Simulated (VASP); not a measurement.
# O₃: screened Coulomb integrals of an active space by constrained RPA, by functional

O₃, molecule in box, 3 atoms in the cell.

| Functional | Screened Coulomb integral, mean over all pairs of target states (eV) | Bare Coulomb integral, mean over all pairs (eV) | Screened exchange between different states, mean (eV) | Bare exchange between different states, mean (eV) | Time (s) |
|---|---|---|---|---|---|
| PBE | 10.41 | 13.00 | 0.43 | 0.47 | 32 |
| LDA | 10.42 | 13.01 | 0.43 | 0.47 | 28 |
| r2SCAN | 10.66 | 13.03 | 0.43 | 0.47 | 91 |
| PBE0 | 10.70 | 12.93 | 0.43 | 0.46 | 92 |

## Input of the first row

INCAR.step1:
```
SYSTEM = O
ALGO = Normal ; EDIFF = 1E-7
ENCUT = 420 ; GGA = PE
ISMEAR = -1 ; LASPH = .True.
LCHARG = .False. ; LWAVE = .True.
NELM = 150 ; PREC = Accurate
SIGMA = 0.02
```

INCAR.step2, as INCAR.step1 but for:
```
- NELM = 150
+ LOPTICS = .True.
+ NBANDS = 325
+ NELM = 40
+ NELMIN = 12
```

INCAR.step3:
```
SYSTEM = O
ALGO = CRPA ; ENCUT = 420
ENCUTGW = 80 ; GGA = PE
ISMEAR = -1 ; LASPH = .True.
LCHARG = .False. ; LOCALIZED_BASIS = BLOCH
LWAVE = .False. ; NBANDS = 328
NCRPA_BANDS = 9 10 ; NTARGET_STATES = 9 10
PREC = Accurate ; PRECFOCK = Fast
SIGMA = 0.02
```

KPOINTS:
```
k-points
0
Gamma
  1 1 1
```

POSCAR:
```
O
1.0
   10.4700000000      0.0000000000      0.0000000000
    0.0000000000     10.3900000000      0.0000000000
    0.0000000000      0.0000000000      9.6600000000
O
3
Direct
    0.5701289400      0.4331376300      0.5341407900
    0.4672063000      0.4541482200      0.4752484500
    0.4298710600      0.5668623700      0.4658592100
```

Commands (each step's output is kept before the next begins):
```
cat potpaw_PBE.64/O_GW/POTCAR > POTCAR
cp INCAR.step1 INCAR
mpirun -np 8 vasp_std > vasp.out
cp INCAR.step2 INCAR
mpirun -np 8 vasp_std > vasp.out
cp INCAR.step3 INCAR
mpirun -np 8 vasp_std > vasp.out
```

Changes of the last row against the first:
```
(all steps)
+ LHFCALC = True
+ AEXX = 0.25
```

VASP 6.6.1 took 32 s on 8 cores (Intel Xeon 6975P-C (Granite Rapids)), a shared host.
